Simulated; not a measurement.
## Relaxing calcium (bcc)

Theory: DFT, LDA (PW92), plane waves (420 eV) with PAW, scalar-relativistic. (PAW data from PBE, frozen cores regenerated.)

k-point mesh 10×10×10, Fermi-Dirac smearing 0.1 eV, no spin polarisation. Cell and atoms relax.

Starting structure:

```yaml
crystal:
  lattice:
    - [-2.2177580097, 2.2177580097, 2.2177580097]
    - [2.2177580097, -2.2177580097, 2.2177580097]
    - [2.2177580097, 2.2177580097, -2.2177580097]
  atoms:
    - { symbol: Ca, position: [0.0, 0.0, 0.0] }
hamiltonian:
  xc: lda
  pseudopotentials:
    kind: paw
    paw:
      Ca: "pseudopotentials/Ca.paw"
basis:
  ecutwfc: 420
  fft_grid_basis: typed
kpoints:
  mp_grid: { grid: [10, 10, 10], shift: [0, 0, 0] }
magnetization:
  spin_polarized: false
scf:
  occupations: { method: fermi_dirac, width: 0.1 }
relax:
  max_steps: 60
  f_tol: 0.01
  cell: {}
```

Question: What cell does the relaxation end in?

Answer: Im-3m with a = 4.229 Å; 37.81 Å³ per atom against 43.63 at the start (-13.4 %).

Question: How much energy does the relaxation gain?

Answer: 43.2 meV per atom.

Path of the relaxation (the plane waves are chosen anew near the end, which can shift the energy a little):

```json
{"step": "0", "E − E(final) (meV/atom)": "43.24", "V (Å³/atom)": "43.632", "P (GPa)": "-2.15", "max force (eV/Å)": "0.000"}
{"step": "1", "E − E(final) (meV/atom)": "16.91", "V (Å³/atom)": "41.306", "P (GPa)": "-1.45", "max force (eV/Å)": "0.000"}
{"step": "2", "E − E(final) (meV/atom)": "0.47", "V (Å³/atom)": "37.214", "P (GPa)": "0.29", "max force (eV/Å)": "0.000"}
{"step": "3", "E − E(final) (meV/atom)": "-0.03", "V (Å³/atom)": "37.806", "P (GPa)": "-0.01", "max force (eV/Å)": "0.000"}
{"step": "4", "E − E(final) (meV/atom)": "0.00", "V (Å³/atom)": "37.806", "P (GPa)": "-0.01", "max force (eV/Å)": "0.000"}
```

Timing: the run behind this took 2.5 s of wall time on 2 threads (processor not recorded). The program was a development build.
